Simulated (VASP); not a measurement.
Set up this calculation in VASP 6.6.1, as the native input.

* Task: single point
* Functional: RPBE
* Dispersion: D3(BJ)
* Potentials or basis: VASP PAW PBE potentials, release 64 (H, O)
* Cutoff: 400 eV
* k mesh: 1 × 1 × 1
* Occupations: gaussian, width 0.01 eV
* Spin: no spin polarisation
* Further INCAR settings: ALGO = Fast; EDIFF = 1e-06; NBANDS = 11; ISYM = 0

The structure of H2O lies in POSCAR:

```
H2O                                     
1.0
   11.9373188901      0.0000000000      0.0000000000
    0.0000000000     12.4373188901      0.0000000000
    0.0000000000      0.0000000000     12.9373188901
  H               O             
     2     1
Selective dynamics
Direct
     0.5294104653999980    0.5204123164999999    0.4471540069000000   F   F   F
     0.5025034781664612    0.4837340561080174    0.5579284447105737   T   T   T
     0.4673028958894231    0.5081791826111894    0.4943314457515840   T   T   T
```

One way to write it, as run:

INCAR

```
  PREC = Accurate
  ENCUT = 400
  EDIFF = 1E-6
  ISMEAR = 0
  SIGMA = 0.01
  LREAL = False
  LASPH = True
  NELM = 60
  ALGO = Fast
  ISIF = 2
  LWAVE = False
  LCHARG = False
  GGA = RP
  IVDW = 12
  NBANDS = 11
  ISYM = 0
```

KPOINTS

```
regular mesh
0
Gamma
  1 1 1
```

Potentials or basis: VASP PAW PBE potentials, release 64 (H, O).

The run is started by

```console
$ cat potpaw_PBE.64/H/POTCAR potpaw_PBE.64/O/POTCAR > POTCAR
$ mpirun -np 1 vasp_gam > vasp.out
```

It gave:

```yaml
Largest_force: 0.061 eV/Å
Gap_between_the_frontier_levels: 6.09 eV
Dispersion_energy_per_atom: -0.018 eV
```

Caveat: the PAW data sets were made with another functional, which shifts forces and pressure a little.

Wall time 72 s on 1 thread of Intel(R) Xeon(R) Platinum 8375C CPU @ 2.90GHz (Ice Lake), on a shared host, peak memory 0.94 GiB.
